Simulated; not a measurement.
# Mn, fcc: geometry optimisation

Level of theory: DFT, RPBE, plane waves (420 eV) with PAW, scalar-relativistic. The PAW files were generated under PBE, with cores re-solved for the functional.

k-point mesh 15×15×15, Fermi-Dirac smearing 0.1 eV, no spin polarisation. Cell and atoms relax.

Starting structure:

```yaml
crystal:
  lattice:
    - [0.0, 1.8043883278, 1.8043883278]
    - [1.8043883278, 0.0, 1.8043883278]
    - [1.8043883278, 1.8043883278, 0.0]
  atoms:
    - { symbol: Mn, position: [0.0, 0.0, 0.0] }
hamiltonian:
  xc: rpbe
  pseudopotentials:
    kind: paw
    paw:
      Mn: "pseudopotentials/Mn.paw"
basis:
  ecutwfc: 420
  fft_grid_basis: typed
kpoints:
  mp_grid: { grid: [15, 15, 15], shift: [0, 0, 0] }
magnetization:
  spin_polarized: false
scf:
  occupations: { method: fermi_dirac, width: 0.1 }
relax:
  max_steps: 60
  f_tol: 0.01
  cell: {}
output:
  write_density: true
  write_potential: true
  elf: true
  volumetric_format: npy
```

Question: What cell does the relaxation end in?

Answer: Fm-3m with a = 3.528 Å; 10.98 Å³ per atom against 11.75 at the start (-6.6 %).

Question: How much energy does the relaxation gain?

Answer: 39.3 meV per atom.

Spin polarisation is off here; a magnetic state may lie lower.

Cost: the RPBE relaxation behind this took 5.4 s of wall time on 2 threads of Intel Xeon Platinum 8259CL (Skylake/Cascade Lake). Command: `dft run input.yaml --threads 2 --pin off --max-ram 5120MiB --backend cpu --events-out ev --progress --plain --runs-dir out`. The host was shared, so the time is rough. The program was a development build.
